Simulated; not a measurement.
# Notes on HfSnPd

```xyz
3
Lattice="4.3879 0.0000 0.0000 0.0039 4.3491 0.0000 0.0000 0.0000 10.2231" Properties=species:S:1:pos:R:3 pbc="T T T"
Sn    3.8429    0.5623    2.1184
Hf    1.7665    2.6418    2.4264
Pd    1.6500    0.4888    0.8170
```

Level: PBE, collinear spin; 420 eV; 4×4×1 (shifted by 0.5, 0, 0 steps) mesh; fermi-dirac occupations (width 0.0972 eV); the program, fixed geometry.

No atom carries over 0.3 μB, and the net moment is 0.42 μB a cell; the state need not be the lowest.

Q: Give the Bader charges.

A: Bader charges in e: Hf +1.27, Sn -0.48, Pd -0.79. In the mean Hf gives up most and Pd takes most.

Q: Is it stable against the elements?

A: 0.68 eV an atom against the elements' usual phases (free molecules for gases, crystals otherwise, with no correction for O₂ or N₂), so at this geometry it isn't bound against them. Relaxing would lower it.

Q: Is there a gap?

A: It is a metal, with about 3.6 states/eV a cell as the mean within 0.25 eV of the Fermi level, mostly Hf d (52 %), Sn p (23 %) and Pd d (15 %).

Q: What do density and ELF say about some of the short contacts?

A: Sn–Pd at 2.55 Å: least valence density 0.45 e/Å³ and ELF 0.31 there. Hf–Pd at 2.69 Å: least valence density 0.38 e/Å³ and ELF 0.28 there. Sn–Hf at 2.95 Å: least valence density 0.27 e/Å³ and ELF 0.35 there. Both are smooth PAW fields, read partly inside the augmentation spheres.

Q: Which atom feels the largest force, and which way?

A: The largest is on Sn1: 1.39 eV/Å, components (0.46, -0.19, 1.29). It makes 139° with the line to a nearest neighbour, Pd3 at 2.55 Å, pointing away from it.

Origin: a slab in vacuum, so it need not be a known compound. Caveats: the exchange-correlation potential is rough where the density is thin; the k mesh is coarse if the cell is a metal; stress is the mean over slab and vacuum.

The run behind this (3 atoms in its input) took 64 s (wall time) on one thread (processor not recorded). The program was a development build.
